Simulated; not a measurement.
# Notes on TiO

```
CELL_PARAMETERS angstrom
0.00000 2.23762 2.23762
2.23762 0.00000 2.23762
2.23762 2.23762 0.00000
ATOMIC_POSITIONS crystal
Ti 0.00000 0.00000 0.00000
O 0.50000 0.50000 0.50000
```

Level: PBE, with U_eff = 2.73 eV on Ti d (all-electron-ortho-atomic projectors), collinear spin; 420 eV; 9×9×9 Γ-centred mesh; gaussian occupations (width 0.0525 eV); the program, fixed geometry.

Magnetic state (reached from a saved solution, and it need not be the lowest): Ti1 up.

Q: Give the spin moments.

A: Ti1 +1.74 μB of spin moment in Bader basins; net size 1.98 μB a cell.

Q: Metal or insulator?

A: It is a metal, with about 0.4 states/eV a cell as the mean within 0.25 eV of the Fermi level, mostly Ti d (93 %).

Q: Is the cell too large or too small?

A: The pressure is 5.5 GPa (compression positive), so with the atoms held at these fractions the cell would first expand. The principal stresses 4.7, 5.9, 5.9 GPa differ, so its shape would change too.

Q: What do density and ELF say about some of the short contacts?

A: Ti–O at 2.24 Å: least valence density 0.32 e/Å³ and ELF 0.06 there. These are pseudo-fields; inside the PAW spheres they differ from the all-electron ones.

Origin: a known structure type with other elements, at an estimated volume, so it need not be a known compound.

The run behind this (2 atoms in its input) took 78 s of wall time on one thread (processor not recorded). The program was a development build.
